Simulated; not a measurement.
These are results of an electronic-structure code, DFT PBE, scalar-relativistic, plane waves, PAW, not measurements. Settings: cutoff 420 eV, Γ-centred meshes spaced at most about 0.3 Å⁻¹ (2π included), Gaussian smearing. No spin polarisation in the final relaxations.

All energies are static (0 K, no zero-point motion).

Compare these two cells of SnGe3O8, each relaxed at this level.

A.

```cif
data_structure
_symmetry_space_group_name_H-M 'Immm'
_symmetry_Int_Tables_number 71
_cell_length_a 5.9857
_cell_length_b 6.4295
_cell_length_c 6.5297
_cell_angle_alpha 90.000
_cell_angle_beta 90.000
_cell_angle_gamma 90.000
_cell_volume 251.29
loop_
_atom_site_label
_atom_site_type_symbol
_atom_site_symmetry_multiplicity
_atom_site_Wyckoff_symbol
_atom_site_fract_x
_atom_site_fract_y
_atom_site_fract_z
_atom_site_occupancy
Sn1 Sn 2 b 0.50000 0.00000 0.00000 1
Ge1 Ge 2 a 0.00000 0.00000 0.00000 1
Ge2 Ge 4 f 0.25259 0.00000 0.50000 1
O1 O 4 i 0.00000 0.00000 0.68810 1
O2 O 4 j 0.00000 0.50000 0.18496 1
O3 O 8 n 0.26633 0.30141 0.50000 1
```

B.

```cif
data_structure
_symmetry_space_group_name_H-M 'Cmmm'
_symmetry_Int_Tables_number 65
_cell_length_a 6.4192
_cell_length_b 6.5117
_cell_length_c 5.9925
_cell_angle_alpha 90.000
_cell_angle_beta 90.000
_cell_angle_gamma 90.000
_cell_volume 250.49
loop_
_atom_site_label
_atom_site_type_symbol
_atom_site_symmetry_multiplicity
_atom_site_Wyckoff_symbol
_atom_site_fract_x
_atom_site_fract_y
_atom_site_fract_z
_atom_site_occupancy
Sn1 Sn 2 a 0.00000 0.00000 0.00000 1
Ge1 Ge 4 l 0.50000 0.00000 0.25670 1
Ge2 Ge 2 d 0.00000 0.00000 0.50000 1
O1 O 8 o 0.19909 0.00000 0.26598 1
O2 O 4 i 0.50000 0.81869 0.00000 1
O3 O 4 j 0.50000 0.80664 0.50000 1
```

Question: Which placement of the atoms is lower in energy, and by how much?

Answer: B is lower, by 3 meV/atom. The two share one framework of sites and differ in which element sits where. A has Sn and Ge ordered on rutile sites, space group Immm (No. 71), 10.5 Å³/atom and a gap of 0.91 eV on its mesh; B has Sn and Ge ordered on rutile sites, space group Cmmm (No. 65), 10.4 Å³/atom and a gap of 0.88 eV. Counting O atoms around Ge and Sn (those within 1.25 times the shortest such distance or 1.15 times the sum of covalent radii, 1.27 where that leaves under three), A and B both have Sn 6, Ge 6. Both come from invented guesses.

Kohn–Sham gaps at this level usually fall short of measured ones. With atoms moved at random, Cmmm came back. Other cells relaxed within their symmetry can be saddle points.

Cost: of two of the runs behind this (PBE cell relaxation; inputs of 12 atoms), the shorter took 2.9 min of wall time and the longer 4.7 min, on one thread of Intel Xeon at 2.5 GHz (Skylake/Cascade Lake). Launch command: `dft run input.yaml --threads 1 --pin off --max-ram 2560MiB --backend cpu --events-out ev --progress --plain --runs-dir out`. The hosts were shared with other jobs. The program was a development build.
